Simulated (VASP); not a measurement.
# InP (F-43m) in VASP: notebook

Aim: see how the results for InP move with the level of theory and the settings. Levels: r2SCAN, PBE. Tasks: single point.

Everything below comes from runs of VASP 6.6.1. Logs are shortened: lines on timing, memory, paths and dates and some standing lists are left out, and cuts for length are marked.

### Step 1. The undisturbed crystal

The structure is cubic, space group F-43m (No. 216). The conventional cell has a = 5.908 Å, b = 5.908 Å, c = 5.908 Å, α = 90.00°, β = 90.00°, γ = 90.00°. In (site symmetry -43m) is surrounded by 4 P at 2.56 Å. Around P (site symmetry -43m) lie 4 In at 2.56 Å.

The cell was built by a generator and needn't be a form met in nature.

### Step 2. Single point, r2SCAN (epitaxial_111 strain -1.0%)

POSCAR

```
InP
1.0
    0.0304948379      2.9547446120      2.9547446120
    2.9547446120      0.0304948379      2.9547446120
    2.9547446120      2.9547446120      0.0304948379
In P
1 1
Direct
    0.0008707377      0.0008707377      0.0008707377
    0.2491292623      0.2491292623      0.2491292623
```

INCAR.step1

```
PREC = Accurate
ENCUT = 520
ISMEAR = 0
SIGMA = 0.01
LREAL = False
LASPH = True
NELM = 60
NBANDS = 16
GGA = PE
ALGO = Normal
EDIFF = 1E-4
LWAVE = True
LCHARG = False
```

INCAR.step2

```
PREC = Accurate
ENCUT = 520
EDIFF = 1E-6
ISMEAR = 0
SIGMA = 0.01
LREAL = False
LASPH = True
NELM = 60
ALGO = Normal
ISIF = 2
LWAVE = False
LCHARG = False
METAGGA = R2SCAN
LMIXTAU = True
NBANDS = 16
ISTART = 1
```

KPOINTS

```
regular mesh
0
Gamma
  8 8 8
```

Potentials or basis: VASP PAW PBE potentials, release 64 (In_d, P).

Launch:

```
$ cat potpaw_PBE.64/In_d/POTCAR potpaw_PBE.64/P/POTCAR > POTCAR
$ cp INCAR.step1 INCAR
$ mpirun -np 1 vasp_std > vasp.out
$ cp INCAR.step2 INCAR
$ mpirun -np 1 vasp_std > vasp.out
```

OUTCAR:

```text
PREC = Accurate
   ENCUT = 520
   EDIFF = 1E-6
   ISMEAR = 0
   LREAL = False
   LASPH = True
   NELM = 60
   ISIF = 2
   METAGGA = R2SCAN
   ISTART = 1

 ion  position               nearest neighbor table
   1  0.001  0.001  0.001-   2 2.54   2 2.54   2 2.54   2 2.55
   2  0.249  0.249  0.249-   1 2.54   1 2.54   1 2.54   1 2.55

  LATTYP: Found a trigonal (rhomboedric) cell.
 ALAT       =     4.1787511746
 COS(alpha) =     0.5102934570

  Lattice vectors:

 A1 = (   0.0304948379,   2.9547446120,   2.9547446120)
 A2 = (   2.9547446120,   0.0304948379,   2.9547446120)
 A3 = (   2.9547446120,   2.9547446120,   0.0304948379)

Analysis of symmetry for initial positions (statically):
=====================================================================
 Subroutine PRICEL returns:
 Original cell was already a primitive cell.

 Routine SETGRP: Setting up the symmetry group for a
 trigonal (rhombohedral) supercell.

 Subroutine GETGRP returns: Found  6 space group operations
 (whereof  6 operations were pure point group operations)
 out of a pool of 12 trial point group operations.

The static configuration has the point symmetry C_3v.

Analysis of symmetry for dynamics (positions and initial velocities):
=====================================================================
 Subroutine PRICEL returns:
 Original cell was already a primitive cell.

 Routine SETGRP: Setting up the symmetry group for a
 trigonal (rhombohedral) supercell.

 Subroutine GETGRP returns: Found  6 space group operations
 (whereof  6 operations were pure point group operations)
 out of a pool of 12 trial point group operations.

The dynamic configuration has the point symmetry C_3v.

 Subroutine INISYM returns: Found  6 space group operations
 (whereof  6 operations are pure point group operations),
 and found     1 'primitive' translations

----------------------------------------------------------------------------------------

                                     Primitive cell

  volume of cell :      50.7942

  direct lattice vectors                    reciprocal lattice vectors
     0.030494838  2.954744612  2.954744612    -0.171861828  0.170106224  0.170106224
     2.954744612  0.030494838  2.954744612     0.170106224 -0.171861828  0.170106224
     2.954744612  2.954744612  0.030494838     0.170106224  0.170106224 -0.171861828

  length of vectors
     4.178751175  4.178751175  4.178751175     0.295649696  0.295649696  0.295649696

  position of ions in fractional coordinates (direct lattice)
[... 79 lines left out ...]
   EDIFF  = 0.1E-05   stopping-criterion for ELM
   LREAL  =      F    real-space projection
   EDIFFG = 0.1E-04   stopping-criterion for IOM
   NSW    =      0    number of steps for IOM
   IBRION =     -1    ionic relax: 0-MD 1-quasi-New 2-CG
   NFREE  =      0    steps in history (QN), initial steepest desc. (CG)
   ISIF   =      2    stress and relaxation
   ISYM   =      2    0-nonsym 1-usesym 2-fastsym
   POTIM  = 0.5000    time-step for ionic-motion
   TEBEG  =    0.0;   TEEND  =   0.0 temperature during run
   PSTRESS=    0.0 pullay stress
   NELECT =      18.0000    total number of electrons
   NUPDOWN=      -1.0000    fix difference up-down
   EMIN   =  10.00;   EMAX   =-10.00  energy-range for DOS
   EFERMI =   0.00;   METHOD = LEGACY
   ISMEAR =     0;   SIGMA  =   0.01  broadening in eV -4-tet -1-fermi 0-gaus
   EFERMI_NEDOS =   21; number of points for ismear=-14 and -15
   IALGO  =     38    algorithm
   IMIX   =      4    mixing-type and parameters
     AMIX     =   0.40;   BMIX     =  1.00
     AMIX_MAG =   1.60;   BMIX_MAG =  1.00
  volume/ion in A,a.u.               =      25.40       171.39
  Fermi-wavevector in a.u.,A,eV,Ry     =   1.158495  2.189239 18.260533  1.342111
  Thomas-Fermi vector in A             =   2.295097
   LORBIT       =      0    0 simple, 1 ext, 2 COOP (PROOUT), +10 PAW based schemes
   METAGGA = R2SCAN    functional components
   LHFCALC =     F    Hartree Fock is set to
   AEXX    =    0.0000 exact exchange contribution
   IVDW    =     0    specifies the selected vdW correction
   LEPSILON=     F    determine dielectric tensor
   LRPA    =     F    only Hartree local field effects (RPA)
 non-spin polarized calculation
 Gauss-broadening in eV      SIGMA  =   0.01
  energy-cutoff  :      520.00
  volume of cell :       50.79
 maximum number of plane-waves:      1390
   NGX = 15   NGY = 15   NGZ = 15

 number of electron      18.0000004 magnetization

 Free energy of the ion-electron system (eV)
  ---------------------------------------------------
  ext. energy  EPLUGINS =         0.00000000
  ---------------------------------------------------
  free energy    TOTEN  =       -32.29293933 eV

  energy without entropy =      -32.29293933  energy(sigma->0) =      -32.29293933

 E-fermi :   4.9903     XC(G=0):  -9.8391

 val. band max:        4.9485280231   @ k =   0.0000   0.0000   0.0000
 cond. band min:       6.0205505645   @ k =   0.0000   0.0000   0.0000
 fundamental gap:      1.0720225414
 Fermi energy:         4.9902578441

 k-point     1 :       0.0000    0.0000    0.0000
  band No.  band energies     occupation
      1      -9.7259      2.00000
      2      -9.7259      2.00000
      3      -9.7241      2.00000
      4      -9.5510      2.00000
      5      -9.5510      2.00000
      6      -7.0236      2.00000
[... 433 lines left out ...]
      3      -9.6857      2.00000
      4      -9.5526      2.00000
      5      -9.5434      2.00000
      6      -5.9587      2.00000
[... 8 lines left out ...]
     15      15.0112      0.00000
     16      15.7201      0.00000

 [... further k-points ...]

------------------------ aborting loop because EDIFF is reached ----------------------------------------

  FORCE on cell =-STRESS in cart. coord.  units (eV):
  Direction    XX          YY          ZZ          XY          YZ          ZX
  --------------------------------------------------------------------------------------
  -------------------------------------------------------------------------------------
  Total        0.2781106      0.2781106      0.2781106     -0.1551037     -0.1551037     -0.1551037
  in kB        8.7723081      8.7723081      8.7723081     -4.8923619     -4.8923619     -4.8923619
  external PRESSURE =       8.7723081 kB  Pullay stress =       0.0000000 kB

 VOLUME and BASIS-vectors are now :
 -----------------------------------------------------------------------------
  energy-cutoff  :      520.00
  volume of cell :       50.79
      direct lattice vectors                 reciprocal lattice vectors
     0.030494838  2.954744612  2.954744612    -0.171861828  0.170106224  0.170106224
     2.954744612  0.030494838  2.954744612     0.170106224 -0.171861828  0.170106224
     2.954744612  2.954744612  0.030494838     0.170106224  0.170106224 -0.171861828

 POSITION                                       TOTAL-FORCE (eV/Angst)
 -----------------------------------------------------------------------------------
      0.00517      0.00517      0.00517        -0.000777     -0.000777     -0.000777
      1.47982      1.47982      1.47982         0.000777      0.000777      0.000777
 -----------------------------------------------------------------------------------
    total drift:                               -0.000256     -0.000256     -0.000256

  FREE ENERGIE OF THE ION-ELECTRON SYSTEM (eV)
  ---------------------------------------------------
  free  energy   TOTEN  =       -32.2929393300 eV

  energy  without entropy=      -32.2929393300  energy(sigma->0) =      -32.29293933
```

OUTCAR.step1:

```text
PREC = Accurate
   ENCUT = 520
   ISMEAR = 0
   LREAL = False
   LASPH = True
[... 679 lines left out ...]
      0.00517      0.00517      0.00517         0.002355      0.002355      0.002355
      1.47982      1.47982      1.47982        -0.002355     -0.002355     -0.002355
 -----------------------------------------------------------------------------------
    total drift:                               -0.000216     -0.000216     -0.000216

  FREE ENERGIE OF THE ION-ELECTRON SYSTEM (eV)
  ---------------------------------------------------
  free  energy   TOTEN  =        -8.3871815595 eV

  energy  without entropy=       -8.3871815595  energy(sigma->0) =       -8.38718156
```

Run time: 53 s. Hardware: 1 thread of Intel Xeon 6975P-C (Granite Rapids), shared host; peak memory 0.22 GiB.

Results:

```
Free energy            : -32.2929 eV
Pressure               : 0.9 GPa
Band gap on the k mesh : 1.07 eV, direct
```

Caveat: the PAW data sets were made with another functional, which shifts forces and pressure a little; spin-orbit coupling is left out, which moves the levels of the heavy elements.

### Step 3. Single point, PBE (epitaxial_111 strain -1.0%)

INCAR

```
SYSTEM = InP
  PREC = Accurate
  ENCUT = 520
  EDIFF = 1E-6
  ISMEAR = -1
  SIGMA = 0.02
  LREAL = .FALSE.
  LASPH = .TRUE.
  NELM = 60
  ALGO = Normal
  ISIF = 2
  LWAVE = .FALSE.
  LCHARG = .FALSE.
  GGA = PE
  NBANDS = 16
```

KPOINTS

```
regular mesh
0
G
  8 8 8
  0 0 0
```

POSCAR is that of step 2.

Potentials or basis: VASP PAW PBE potentials, release 64 (In_d, P).

Launch:

```
$ cat potpaw_PBE.64/In_d/POTCAR potpaw_PBE.64/P/POTCAR > POTCAR
$ mpirun -np 1 vasp_std > vasp.out
```

Run time: 16 s. Hardware: 1 thread of Intel Xeon 6975P-C (Granite Rapids), shared host; peak memory 0.2 GiB.

Results (log left out):

```
Free energy            : -8.3872 eV
Pressure               : 2.6 GPa
Largest force          : 0.004 eV/Å
Band gap on the k mesh : 0.62 eV, direct
```

Forces on the atoms (eV/Å):
```
In   0.002  0.002  0.002
P   -0.002 -0.002 -0.002
```

Stress tensor (GPa, compression positive):
```
 2.61 -0.46 -0.46
-0.46  2.61 -0.46
-0.46 -0.46  2.61
```

Levels at points of the mesh, in eV from the valence-band top:
```csv
k point,band 7,band 8,band 9,band 10,band 11,band 12
"(0.00, 0.00, 0.00)",-0.10,0.00,0.00,0.62,3.96,4.11
"(0.50, 0.00, 0.00)",-5.70,-1.05,-0.98,1.40,4.74,4.77
"(0.50, 0.50, 0.00)",-5.74,-2.38,-2.27,1.73,2.25,9.08
"(0.50, 0.50, 0.50)",-5.76,-0.93,-0.93,1.58,4.85,4.85
```

Caveat: spin-orbit coupling is left out, which moves the levels of the heavy elements.
